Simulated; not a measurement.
All numbers below come from DFT PBE, scalar-relativistic, plane waves, PAW. Settings: cutoff 420 eV, Γ-centred meshes spaced at most about 0.3 Å⁻¹, and about 0.25 Å⁻¹ or finer for metals (2π included), Gaussian smearing. No spin polarisation.

All energies are static (0 K, no zero-point motion).

Two relaxed structures of Ta₅Si₂Pd:

A.

```
Ta Si Pd
1.0
     3.39944    0.00000    0.00000
     0.00000    3.39944    0.00000
     0.00000    0.00000   11.52771
Ta Si Pd
5 2 1
Direct
  0.50000 0.50000 0.64003
  0.00000 0.00000 0.50000
  0.50000 0.50000 0.87397
  0.50000 0.50000 0.12603
  0.50000 0.50000 0.35997
  0.00000 0.00000 0.24691
  0.00000 0.00000 0.75309
  0.00000 0.00000 0.00000
```

B.

```
Ta Si Pd
1.0
    -5.07058    5.07058    2.57442
     5.07058   -5.07058    2.57442
     5.07058    5.07058   -2.57442
Ta Si Pd
10 4 2
Direct
  0.72565 0.57699 0.30264
  0.07699 0.22565 0.30264
  0.92301 0.77435 0.69736
  0.27435 0.42301 0.69736
  0.77435 0.07699 0.85133
  0.42301 0.72565 0.14867
  0.25000 0.75000 0.50000
  0.75000 0.25000 0.50000
  0.57699 0.27435 0.85133
  0.22565 0.92301 0.14867
  0.83643 0.33643 0.17286
  0.16357 0.66357 0.82714
  0.66357 0.83643 0.50000
  0.33643 0.16357 0.50000
  0.25000 0.25000 0.00000
  0.75000 0.75000 0.00000
```

Question: Which is lower in energy, and by how much?

Answer: B is lower, by 195 meV/atom. A has space group P4/mmm (No. 123), 16.7 Å³/atom and no gap on its mesh; B has space group I4/mcm (No. 140), 16.5 Å³/atom and no gap. Counting Pd or Ta atoms around Si (for each partner element, those within 1.25 times its shortest distance or 1.15 times the sum of covalent radii, where it is the nearest in units of that sum or under 1.3), A and B both have Si 10. Both come from invented guesses. The lowest form computed isn't among them: it has space group I4/mcm (No. 140), 16.5 Å³/atom and lies 8 meV/atom below the best shown.

Spin–orbit coupling, which can matter for Ta, is left out. Cells relaxed within their symmetry can be saddle points. Some candidate types were left out of the draw beforehand, so a known form may be missing.
